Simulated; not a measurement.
## Polymorphs of Ti5Si2Te

Computed with DFT PBE, scalar-relativistic, plane waves, PAW. Settings: cutoff 420 eV, Γ-centred meshes spaced at most about 0.3 Å⁻¹, and about 0.25 Å⁻¹ or finer for metals (2π included), Gaussian smearing. No spin polarisation.

Energies over the elements count from the elements' standard structures at the same level, with no fitted energy shifts.

Temperature and zero-point effects are left out. Larger cells and other orderings weren't all tried, so the list isn't exhaustive. These runs have no spin–orbit coupling, which can matter for Te. The reference form of Te is held partly by dispersion forces, which this level lacks.

Invented guesses were relaxed alike, and ends that match in structure were merged. ΔE counts from the first row. Coordination counts Si or Te atoms around Ti (for each partner element, those within 1.25 times its shortest distance or 1.15 times the sum of covalent radii, where it is the nearest in units of that sum or under 1.3; a slash parts the counts of unlike sites). The ends were matched against large subsets of the Crystallography Open Database and the Materials Project, so a missing match doesn't prove that a structure is unreported.

```
#                         reached from  type and space group  atoms  Å³/atom  coordination  ΔE (meV/atom)  gap on mesh (eV)  in databases
1  a cell proposed by chemical analogy      I4/mcm (No. 140)     16     16.5        Ti 5/6              0              0.00      no match
2  a cell proposed by chemical analogy         Cmcm (No. 63)     16     16.6        Ti 5/6             74              0.00      no match
3                  K5CuSb2 type (R-3m)        R-3m (No. 166)      8     18.0        Ti 4/6            348              0.00      no match
```

The lowest: Space group I4/mcm (No. 140), tetragonal, a = 6.599 Å, c = 12.113 Å. Ti on a site of symmetry m has 3 Si at 2.57–2.61 Å, 2 Te at 2.79 Å and 4 Ti at 3.01–3.07 Å; Ti on a site of symmetry 4/m has 4 Si at 2.58 Å, 8 Ti at 3.01 Å and 2 Te at 3.03 Å; around Si lie 1 Si at 2.47 Å and 8 Ti at 2.57–2.61 Å; around Te lie 8 Ti at 2.79 Å and 2 Ti at 3.03 Å. Its energy over the elements is −0.72 eV/atom. A negative formation energy is needed for stability but isn't enough: competing phases decide. An observed structure of this formula, if there is one, may be missing.

Space group I4/mcm (No. 140). a = 6.599 Å, b = 6.599 Å, c = 12.113 Å, α = 90.00°, β = 90.00°, γ = 90.00°
```json
{"atom": "Ti", "site": "16l", "symmetry": "..m", "x": "0.8368", "y": "0.6632", "z": "0.3576"}
{"atom": "Ti", "site": "4c", "symmetry": "4/m..", "x": "0.5000", "y": "0.5000", "z": "0.0000"}
{"atom": "Si", "site": "8h", "symmetry": "m.2m", "x": "0.3677", "y": "0.8677", "z": "0.0000"}
{"atom": "Te", "site": "4a", "symmetry": "422", "x": "0.5000", "y": "0.5000", "z": "0.2500"}
```

The second: Space group Cmcm (No. 63), orthorhombic, a = 13.461 Å, b = 7.630 Å, c = 5.183 Å. Ti on a site of symmetry 2 has 2 Ti at 2.59 Å, 4 Si at 2.66–2.67 Å, 2 Te at 2.82 Å, 2 Ti at 3.00 Å, 2 Ti at 3.25 Å and 2 Ti at 3.46 Å; Ti on a site of symmetry m2m has 2 Si at 2.66 Å, 2 Te at 2.88 Å, 2 Ti at 3.07 Å, 1 Te at 3.22 Å, 4 Ti at 3.27 Å and 4 Ti at 3.46 Å; Si has 9 Ti at 2.51–2.79 Å and 2 Si at 3.06 Å; Te has 8 Ti at 2.70–2.88 Å, 1 Ti at 3.22 Å and 2 Te at 3.25 Å; 1 more site not described. Counting Si or Te atoms around Ti, the first and the second both have Ti 5/6. The first holds Si–Si pairs (shortest 2.47 Å); in the second the shortest Si–Si distance is 3.06 Å. Cells relaxed within their symmetry can be saddle points.

```yaml
crystal:
  lattice:
    - [6.73073, -3.81519, 0.00000]
    - [6.73073, 3.81519, 0.00000]
    - [0.00000, 0.00000, 5.18320]
  atoms:
    - { symbol: Ti, position: [0.67118, 0.67118, 0.00000] }
    - { symbol: Ti, position: [0.67118, 0.67118, 0.50000] }
    - { symbol: Ti, position: [0.20658, 0.79343, 0.25000] }
    - { symbol: Ti, position: [0.02441, 0.25177, 0.25000] }
    - { symbol: Ti, position: [0.74823, 0.97559, 0.25000] }
    - { symbol: Ti, position: [0.32882, 0.32882, 0.50000] }
    - { symbol: Ti, position: [0.32882, 0.32882, 0.00000] }
    - { symbol: Ti, position: [0.79343, 0.20658, 0.75000] }
    - { symbol: Ti, position: [0.97559, 0.74823, 0.75000] }
    - { symbol: Ti, position: [0.25177, 0.02441, 0.75000] }
    - { symbol: Si, position: [0.39609, 0.99858, 0.25000] }
    - { symbol: Si, position: [0.00142, 0.60391, 0.25000] }
    - { symbol: Si, position: [0.99858, 0.39609, 0.75000] }
    - { symbol: Si, position: [0.60391, 0.00142, 0.75000] }
    - { symbol: Te, position: [0.62898, 0.37102, 0.25000] }
    - { symbol: Te, position: [0.37102, 0.62898, 0.75000] }
```

Some types were kept out of the candidates beforehand, so the set may lack a known form.
